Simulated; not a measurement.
## Elastic constants of Ga2SbP: input and output

All numbers below come from DFT PBEsol, scalar-relativistic, plane waves, PAW.

Launched with:
```bash
dft run input.yaml --threads 2 --pin off --max-ram 7168MiB --backend cpu --events-out ev --progress --plain --runs-dir out
```

Input (bare energies are in eV):
```yaml
crystal:
  lattice:
    - [4.0664577291, 0.0, 0.0]
    - [-2.0332288646, 3.5216556968, 0.0]
    - [0.0, 0.0, 6.7438456553]
  atoms:
    - { symbol: Ga, position: [0.0, 0.0, 0.5247696249] }
    - { symbol: Ga, position: [0.6666666667, 0.3333333333, -0.0221939746] }
    - { symbol: Sb, position: [0.6666666667, 0.3333333333, 0.3706711021] }
    - { symbol: P, position: [0.0, 0.0, 0.8747532476] }
basis:
  ecutwfc: 420
kpoints:
  mp_grid: { grid: [12, 12, 6] }
hamiltonian:
  xc: pbesol
scf:
  occupations: { method: fermi_dirac, width: 0.15 }
output:
  forces: true
  stress: true
  eigenvalues: true
elastic:
  mode: clamped_ion
  amplitude: 0.005
  stencil: two_point
```

From the output:
```
--- Elastic constants: 3 strain directions × 2 members + reference (group order 6) ---
  dense FFT box of the reference and of every strained cell: 30×30×48
  strains applied: 11, 33, 23; error gains: componentwise 1.00 (the most a stress slope's error grows in a printed constant), spectral 1.41 (1 for all six strains in a standard setting)
  C = ∂σ_k/∂η_j (tension-positive GPa; Voigt order 11 22 33 23 13 12):
       138.736     31.360     17.056     -9.453      0.000     -0.000
        31.360    138.736     17.056      9.453     -0.000     -0.000
        17.061     17.061    166.636     -0.000     -0.000     -0.000
        -9.455      9.455      0.000     39.701      0.000     -0.000
         0.000     -0.000      0.000     -0.000     39.701     -9.455
         0.000      0.000      0.000     -0.000     -9.453     53.688
  reference stress σ⁰ (GPa):      0.000      0.000      0.001      0.000      0.000     -0.000
  C* (energy form; C + prestress term) asymmetry max|C*_kj − C*_jk| = 7.385e-3 GPa — a small one proves nothing (zero by symmetry where the batch's group is 432, −43m or m−3m); a large one is finite-difference/SCF noise where every solve ...
  moduli (Voigt/Reuss/Hill, GPa): K = 63.90/63.80/63.85   G = 51.86/47.50/49.68   E = 118.34   ν = 0.191
  mechanically stable: yes (min eigenvalue of sym C = 34.94 GPa)
  strain η (Voigt 11):  stress-route row diagonal C_11 = 138.74 GPa, energy-path curvature d²(F+E_count+ΔE)/dδ²/Ω₀ = 138.74 GPa
         δ    σ_11 (GPa) F (eV) n_scf n_hpsi n_pw
    -5.000e-3      -0.7071      -14635.2276156      14  204434   1906
     5.000e-3       0.6802      -14635.2276408      11  157638   1918
  strain η (Voigt 33):  stress-route row diagonal C_33 = 166.64 GPa, energy-path curvature d²(F+E_count+ΔE)/dδ²/Ω₀ = 166.63 GPa
         δ    σ_33 (GPa) F (eV) n_scf n_hpsi n_pw
    -5.000e-3      -0.8538      -14635.2274026      14   83790   1906
     5.000e-3       0.8126      -14635.2274329      11   65403   1914
  strain η (Voigt 23):  stress-route row diagonal C_44 = 39.70 GPa, energy-path curvature d²(F+E_count+ΔE)/dδ²/Ω₀ = 39.71 GPa
         δ    σ_23 (GPa) F (eV) n_scf n_hpsi n_pw
    -5.000e-3      -0.1989      -14635.2283751      12  176041   1906
     5.000e-3       0.1981      -14635.2283761       9  132676   1906
```

Time: 5.6 min on 2 threads of Intel(R) Xeon(R) Platinum 8259CL CPU @ 2.50GHz (Skylake/Cascade Lake) (shared host), peak memory 0.94 GiB.

The cell was built by swapping an element in a database structure (itself possibly hypothetical) and relaxing; it need not be the stable form of this composition. In a metal, frequencies and elastic constants depend on the k mesh and the smearing, soft modes and shear constants most. Spin–orbit coupling is left out, which matters for heavy elements. A semilocal functional can close a gap that the real compound has.

Clamped-ion constants are upper bounds: once the atoms relax, a strain can turn out softer or unstable.